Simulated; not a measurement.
Free-standing sheet of ZrSe₂ (a trial structure of the 1T type), cell area 12.208 Å²:

```
CELL_PARAMETERS angstrom
3.75456 0.00000 0.00000
-1.87728 3.25154 0.00000
0.00000 0.00000 32.00000
ATOMIC_POSITIONS crystal
Zr 0.00000 0.00000 0.50000
Se 0.33333 0.66667 0.54981
Se 0.66667 0.33333 0.45019
```

All numbers below come from DFT PBE+D3(BJ), scalar-relativistic, plane waves, PAW. Settings: cutoff 420 eV, Γ-centred mesh 12×12×1 on the computed 3-atom cell, Gaussian smearing of 0.02 eV; no spin polarisation. No periodic images along c.

In an external field along +c, atoms held, its energy changes by -7.105 meV a cell at +0.2 V/Å and by -7.105 meV at −0.2 V/Å.

**Question.** What dipole and polarisability along c does the sheet have?

**Answer.** ΔE = −pF − αF²/2. The odd part gives p = −[ΔE(+F) − ΔE(−F)]/(2F) = 0.0000 e·Å a cell (none within the accuracy). The even part gives α = −[ΔE(+F) + ΔE(−F)]/F² = 0.3553 e·Å²/V.

**Question.** What thickness does that polarisability stand for?

**Answer.** α/(ε0·A) = 0.3553 × 180.95/12.208 = 5.27 Å. For a slab of thickness t and dielectric constant ε this equals t(1 − 1/ε), so it is the thickness over which the sheet would screen the field wholly.

**Question.** Predict the energy change at +0.35 V/Å.

**Answer.** −p·0.35 − α·0.35²/2 = -21.76 meV; the calculation gives -21.76 meV, so the response is still linear.

Wall times with 3 atoms in the input: PBE+D3(BJ) single point (3 runs), 56 to 59 s each; PBE+D3(BJ) cell relaxation, 2.4 min. They ran on one thread (processor not recorded). The times give a sense of scale, and aren't a controlled comparison. The program was a development build.
